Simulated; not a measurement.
All numbers below come from DFT PBE, scalar-relativistic, plane waves, PAW. All cells share a 420 eV cutoff and Γ-centred k meshes spaced at most about 0.3 Å⁻¹ (2π included). No spin polarisation.

Each guess is relaxed in cell and atoms at zero pressure, on a coarse mesh first where it starts far from rest and then on a converged one. The steps can't lower the symmetry of the start, but it can rise. Energies are static (0 K, no zero-point motion).

Two unrelaxed guesses for Sn₅Se₂S₃:

A.

```
CELL_PARAMETERS angstrom
-2.11527 2.11527 14.95720
2.11527 -2.11527 14.95720
2.11527 2.11527 -14.95720
ATOMIC_POSITIONS crystal
Sn 0.70000 0.70000 0.00000
Sn 0.30000 0.30000 0.00000
Sn 0.90000 0.90000 0.00000
Sn 0.50000 0.50000 0.00000
Sn 0.10000 0.10000 0.00000
Se 0.80000 0.80000 0.00000
Se 0.20000 0.20000 0.00000
S 0.40000 0.40000 0.00000
S 0.00000 0.00000 0.00000
S 0.60000 0.60000 0.00000
```

B.

```
CELL_PARAMETERS angstrom
2.11527 1.22125 17.27109
-2.11527 1.22125 17.27109
0.00000 -2.44250 17.27109
ATOMIC_POSITIONS crystal
Sn 0.20000 0.20000 0.20000
Sn 0.80000 0.80000 0.80000
Sn 0.40000 0.40000 0.40000
Sn 0.00000 0.00000 0.00000
Sn 0.60000 0.60000 0.60000
Se 0.10000 0.10000 0.10000
Se 0.90000 0.90000 0.90000
S 0.50000 0.50000 0.50000
S 0.70000 0.70000 0.70000
S 0.30000 0.30000 0.30000
```

Task: Do they relax into the same structure? If not, which is lower?

Result: No. B ends lower, by 4 meV/atom. A: I4/mmm at 26.8 Å³/atom → I4/mmm at 26.2 Å³/atom; B: R-3m at 26.8 Å³/atom → R-3m at 26.1 Å³/atom. Counting S or Se atoms around Sn (for each partner element, those within 1.25 times its shortest distance or 1.15 times the sum of covalent radii, where it is the nearest in units of that sum or under 1.3; the shortest distance is added where it exceeds 1.18 times the sum of covalent radii; a slash parts the counts of unlike sites), the end of A and the end of B both have Sn 6/6 from 2.9 Å. End of A. Conventional cell: a = 4.202 Å, c = 29.660 Å. Around Sn on a site of symmetry 4mm lie 1 S at 2.93 Å and 5 Se at 2.97–3.07 Å; around Se lie 6 Sn at 2.97–3.07 Å; S on a site of symmetry 4mm is surrounded by 6 Sn at 2.92–2.97 Å; 3 more sites not described. End of B. Conventional cell: a = 4.197 Å, c = 51.364 Å. Around Sn on a site of symmetry 3m lie 3 S at 2.94 Å and 3 Se at 3.02 Å; around Se lie 6 Sn at 3.02 Å; around S on a site of symmetry -3m lie 6 Sn at 2.94 Å; 3 more sites not described.

Ends held by symmetry can be saddle points.
